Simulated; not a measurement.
The cell is an ordered 4-atom cell of B2SbP on the zincblende lattice (R3m); cell and atoms were relaxed with r2SCAN. The symmetry is R3m (No. 160, trigonal); conventional cell a = 3.468 Å, c = 17.061 Å, 14.81 Å³ an atom. P is surrounded by 4 B at 1.93–2.09 Å; Sb is surrounded by 4 B at 2.18–2.29 Å; B is surrounded by 3 P at 2.09 Å and 1 Sb at 2.29 Å; B is surrounded by 1 P at 1.93 Å and 3 Sb at 2.18 Å.

The questions ask for values computed with a PAW code on this geometry. Simulation only: non-magnetic, and no claim that this is the phase found in nature.

Given (8×8×8 mesh): With r2SCAN the valence top lies at Γ and the conduction bottom at k = (0.164, -0.419, -0.419), 0.52 eV higher; the smallest vertical gap, at Γ, is 1.70 eV.

Task: How does the gap change from r2SCAN to PBE+SOC (8×8×8)?

Result: The PBE+SOC gap is indirect, 0.34 eV (Γ to k = (0.164, -0.419, -0.419)), below the direct gap of 1.44 eV at Γ. The gap differs by -0.18 eV from r2SCAN's.

Task: Estimate the gap with HSE06 on 6×6×6.

Result: HSE06 gives an indirect gap of 0.96 eV, from Γ to k = (0.164, -0.419, -0.419); the least direct gap is 2.26 eV at Γ. The gap differs by +0.44 eV from r2SCAN's.

Task: Roughly how does the cost of the HSE06 run (6×6×6) compare with r2SCAN's (8×8×8)?

Result: About 14 times as much (6 core-minutes against 26 core-seconds, on 2 threads of Arm Neoverse V1, on a shared host).

Only the levels marked +SOC include spin-orbit coupling.

Where an edge lies off the special points, it is a point of the mesh or the k point where a search put PBE's edge or least direct gap, reused for the other functionals, whose own edges may lie a little apart.

Coordinates of k points refer to the reciprocal vectors of the primitive cell of the runs.

PBE's own run along the path (0.45 eV) came before the search for the edges and missed one, so it isn't listed.
